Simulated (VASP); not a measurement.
# Na: band structure

Na, Im-3m (no. 229), 1 atom in the cell. R2SCAN; PAW potentials Na_pv (PBE set).

What the run is for: bands; Route: KPOINTS_OPT.

## Input

INCAR:
```
ALGO = Normal ; EDIFF = 1E-6
ENCUT = 520 ; GGA_COMPAT = False
ISMEAR = 2 ; LASPH = True
LCHARG = False ; LMIXTAU = True
LREAL = False ; LWAVE = False
METAGGA = R2SCAN ; NBANDS = 28
NELM = 120 ; PREC = Accurate
SIGMA = 0.05
```

KPOINTS:
```
Automatic mesh
0
Gamma
  20 20 20
  0 0 0
```

KPOINTS_OPT:
```
path GHNGPH,PN
12
line-mode
reciprocal
 0.0000000000  0.0000000000  0.0000000000  G
 0.5000000000 -0.5000000000  0.5000000000  H

 0.5000000000 -0.5000000000  0.5000000000  H
 0.0000000000  0.0000000000  0.5000000000  N

 0.0000000000  0.0000000000  0.5000000000  N
 0.0000000000  0.0000000000  0.0000000000  G

 0.0000000000  0.0000000000  0.0000000000  G
 0.2500000000  0.2500000000  0.2500000000  P

 0.2500000000  0.2500000000  0.2500000000  P
 0.5000000000 -0.5000000000  0.5000000000  H

 0.2500000000  0.2500000000  0.2500000000  P
 0.0000000000  0.0000000000  0.5000000000  N
```

POSCAR:
```
Na
1.0
   -2.1410000000      2.1410000000      2.1410000000
    2.1410000000     -2.1410000000      2.1410000000
    2.1410000000      2.1410000000     -2.1410000000
Na
1
Direct
    0.0000000000      0.0000000000      0.0000000000
```

Commands:
```
cat potpaw_PBE.64/Na_pv/POTCAR > POTCAR
mpirun -np 1 vasp_std > vasp.out
```

## Result

- Smallest gap over path and mesh (eV): 0.000
- Fermi level (eV): 0.179

VASP 6.6.1 took 598 s on 1 core (Intel Xeon 6975P-C (Granite Rapids)), a shared host.
